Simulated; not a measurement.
## Ionic part of the dielectric constant of TlI, mode by mode

Method: DFT PBEsol, scalar-relativistic, plane waves, PAW. Cutoff 420 eV, 8×8×8 k-points (Γ-centred), fixed occupations. No spin polarisation. Phonons by linear response, acoustic sum rule imposed.

The structure is cubic, space group Pm-3m (No. 221). Conventional cell: a = 4.153 Å, b = 4.153 Å, c = 4.153 Å, α = 90.00°, β = 90.00°, γ = 90.00°. Tl (site symmetry m-3m) is surrounded by 8 I at 3.60 Å. I (site symmetry m-3m) is surrounded by 8 Tl at 3.60 Å.

The cell is the ideal cubic caesium chloride prototype; whether it is the stable structure of this composition wasn't checked. Spin–orbit coupling is left out, which matters for heavy elements. The run warned that the force constants aren't converged on this k mesh, so the frequencies and all that is formed from them are rough.

The primitive cell has V = 71.62 Å³ and ε∞,zz = 7.575. Each polar mode adds Δε = (4.92064×10⁷/V)·S/ν² along z, with S its oscillator strength in e²/amu, ν in cm⁻¹ and V in Å³.

Q: From these modes, find each Δε and ε0,zz.
```json
{"ν (cm⁻¹)": "29.1", "S_zz (e²/amu)": "0.06584"}
```

A:
```csv
ν (cm⁻¹),Δε
29.1,53.45
```

The sum is 53.453, so ε0,zz = 61.03; the run's tensor has 61.04.

Q: Where do the longitudinal modes lie for a wave vector along z?

A: At 83 cm⁻¹. The Lyddane–Sachs–Teller product Π(ν_LO/ν_TO)² = 8.06 matches ε0/ε∞ = 8.06.

Cost: 1 run of about 2 core-minutes, on Arm Neoverse N1 (shared hosts).